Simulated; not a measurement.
**Calculated quadrupolar parameters for Ti₄P₃**

The cell is a computed structure from the Materials Project (it need not be an observed phase) whose atoms were relaxed with PBE, the cell held.

Space group I-43d (No. 220); a = 7.4155 Å.

| site | Wyckoff | site symmetry | x | y | z |
| --- | --- | --- | --- | --- | --- |
| Ti | 16c | .3. | 0.9312 | 0.4312 | 0.0688 |
| P | 12a | -4.. | 0.7500 | 0.1250 | 0.0000 |

One atom of each set is listed; the run and its k-mesh use a cell of 14 atoms with edges of 6.42, 6.42, 6.42 Å.

Computed with an electronic-structure code: DFT, PBE, plane waves and PAW (field gradients read without the response of the frozen cores, which leaves them typically 4 to 6 % off), scalar-relativistic, 420 eV cutoff, Γ-centred 6×6×6 k-points, Fermi–Dirac smearing 0.05 eV.

C_Q = eQV_zz/h, which is 24.18 MHz for Q = 1 b and V_zz = 10²¹ V/m²; η = (V_xx − V_yy)/V_zz. ν_Q = 3|C_Q|/[2I(2I − 1)].

⁴⁷Ti: I = 5/2, Q = 302.0 mb. Quadrupole moments are those of Pyykkö's year-2017 table.

Task: Which values are expected at the nuclei?

Result: 

```json
{"site": "Ti", "atoms": "8", "first shell": "6 P at 2.45–2.69 Å; also 3 Ti at 2.87 Å", "C_Q (MHz)": "6.74", "η": "0.00", "ν_Q (MHz)": "1.01"}
```

An axis of threefold or higher order runs through Ti, so V_zz lies along it and η is zero.

P has no stable isotope with a ground-state quadrupole moment in the table, so these sites are left out.

The run finds no gap above 0.1 eV (a metal, or nearly one), so the gradients can move by 10 % or more with the k-mesh.

The run took 36 s of wall time (36 s of CPU time) and 0.5 GiB at its peak, on 1 thread of Arm Neoverse V1 (aarch64; 8 cores open to the job, memory cap 2.5 GiB, no GPU), a shared host with a load of 0.3 a core.
